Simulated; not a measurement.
Structure relaxation of Si3Bi

Method: DFT PBE, scalar-relativistic, plane waves, PAW. Cutoff 420 eV, Γ-centred k mesh, Gaussian smearing, no spin polarisation in the final step.

The start puts Si3Bi on the A15 structure type (Pm-3n, No. 223), with Bi in place of Si, Si in place of Cr, at a guessed volume.

```
CELL_PARAMETERS angstrom
5.38729 0.00000 0.00000
0.00000 5.38729 0.00000
0.00000 0.00000 5.38729
ATOMIC_POSITIONS crystal
Si 0.00000 0.50000 0.25000
Si 0.00000 0.50000 0.75000
Si 0.25000 0.00000 0.50000
Si 0.75000 0.00000 0.50000
Si 0.50000 0.75000 0.00000
Si 0.50000 0.25000 0.00000
Bi 0.00000 0.00000 0.00000
Bi 0.50000 0.50000 0.50000
```

Cell and atoms relax at zero pressure; the relaxation can't lower the symmetry of the start. After a coarse first stage the cell is made exact in the group found at 0.06 Å.

Energies over the elements count from the elements' standard structures at the same level, with no empirical corrections.

**Question.** Describe the relaxed structure.

**Answer.** It keeps Pm-3n (No. 223). The result has the A15 structure. Conventional cell: a = 5.488 Å. Around Si lie 2 Si at 2.74 Å, 4 Bi at 3.07 Å and 8 Si at 3.36 Å; Bi is coordinated by 12 Si at 3.07 Å.

```xyz
8
Lattice="5.4875 0.0000 0.0000 0.0000 5.4875 0.0000 0.0000 0.0000 5.4875" Properties=species:S:1:pos:R:3 pbc="T T T"
Si    0.0000    2.7438    1.3719
Si    0.0000    2.7438    4.1157
Si    1.3719    0.0000    2.7438
Si    4.1157    0.0000    2.7438
Si    2.7438    4.1157    0.0000
Si    2.7438    1.3719    0.0000
Bi    0.0000    0.0000    0.0000
Bi    2.7438    2.7438    2.7438
```

**Question.** What are its volume, energy, density and gap?

**Answer.** The volume per atom is 20.66 Å³. The density is 5.89 g/cm³, the energy over the elements is 0.79 eV/atom and the gap on the 8×8×8 mesh is 0 eV (a metal).

The final run used a 8×8×8 mesh on its 8-atom cell and 0.10 eV smearing. For metals, differences of a few meV/atom aren't resolved. Spin–orbit coupling is left out. A structure relaxed within its symmetry needn't be a true minimum. The steps took of the order of 60 core-seconds in all.

Cost: 3 runs of about 0.94 core-minutes in all, on Arm Neoverse V2 (shared hosts).